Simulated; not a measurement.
Level of theory: DFT PBE, scalar-relativistic, plane waves, PAW, and for the lanthanide a 4f-in-core norm-conserving potential. All cells share a 630 eV cutoff and Γ-centred k meshes spaced about 0.3 Å⁻¹ or finer (0.25 for metals, 2π included). No spin polarisation.

This relaxed DyY2O cell comes from a structure search over trial cells.

```
Y Dy O
1.0
    -1.79358    2.38589    5.45576
     1.79358   -2.38589    5.45576
     1.79358    2.38589   -5.45576
Y Dy O
2 1 1
Cartesian
  0.0000 0.0000 7.1249
  0.0000 0.0000 3.7866
  0.0000 0.0000 0.0000
  0.0000 2.3859 0.0000
```

**Question.** Does it survive phonon and random-displacement tests?

**Answer.** As far as tested, yes. The phonons on a 2×2×2 q mesh of the computed 4-atom cell show no imaginary mode. (Phonon run: 8×8×10 k mesh, Gaussian smearing of 0.10 eV.) After random moves of the atoms it relaxes back. The optical modes at Γ run from 102 to 321 cm⁻¹, and the highest mode on the mesh lies at 328 cm⁻¹. Around Y lie 2 O at 2.45 Å, 1 Y at 3.34 Å, 4 Dy at 3.42 Å, 6 Y at 3.59–3.66 Å and 1 Dy at 3.79 Å; around Dy lie 2 O at 2.39 Å, 8 Y at 3.42 Å, 2 Dy at 3.59 Å and 2 Y at 3.79 Å; O has 2 Dy at 2.39 Å and 4 Y at 2.45 Å.

An odd number of valence electrons (the lanthanide is held trivalent, its 4f shell in the core) allows no gap without spin; another valence of the lanthanide, a larger cell or a magnetic state could open one. Phonons of metals hang on the k mesh and the smearing.

The lanthanide is trivalent by construction, without f bands, f moments or other valences.

Wall time of the runs, where recorded: PBE cell relaxation (4 atoms), 3.2 min on one thread; PBE phonon run, 19 min on 3 threads. They ran on Intel Xeon 6975P-C (Granite Rapids). Launch command of the longer: `dft run input.yaml --threads 3 --pin off --max-ram 8448MiB --backend cpu --events-out ev --progress --plain --runs-dir out`. Each time covers all that its run computed. The hosts were shared, so the times are rough. The program was a development build.
